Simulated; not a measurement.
Cu Kα1 powder pattern (kinematic, no thermal factors).
| 2θ (°) | relative intensity |
| --- | --- |
| 11.82 | 40 |
| 23.78 | 11 |
| 29.04 | 18 |
| 31.45 | 100 |
| 36.00 | 20 |
| 37.87 | 59 |
| 46.90 | 10 |
| 51.47 | 22 |
| 53.01 | 6 |
| 57.45 | 6 |
| 57.67 | 19 |
| 60.18 | 2 |
| 61.57 | 15 |
| 62.00 | 1 |
| 64.41 | 22 |
| 65.65 | 12 |
| 69.90 | 10 |
| 72.17 | 3 |
| 73.54 | 2 |
| 76.35 | 2 |
| 80.93 | 7 |
| 83.10 | 2 |
| 83.67 | 2 |
| 84.32 | 13 |
| 84.70 | 3 |
| 87.98 | 12 |

The pattern is computed from a structure relaxed with DFT PBE, scalar-relativistic, plane waves, PAW. No spin polarisation. Its elements are Hg, Na.

Question: Give the structure.

Answer: NaHg2.
Space group P-3m1 (No. 164). a = 3.548 Å, b = 3.548 Å, c = 7.478 Å, α = 90.00°, β = 90.00°, γ = 120.00°
```
atom  site  symmetry       x       y       z
  Na    1a      -3m. 0.0000  0.0000  0.0000
  Hg    2d       3m. 0.3333  0.6667  0.6702
```

A pattern alone doesn't exclude other cells with like lines; this is the one computed.

The structure comes from a generated guess; another structure or a mixture of phases may lie lower.

Wall times with 3 atoms in the input, where recorded: PBE cell relaxation, 43 s; PBE single point, 63 s. They ran on one thread of Arm Neoverse V2. Each time covers all that its run computed. The hosts were shared, and the program was a development build.
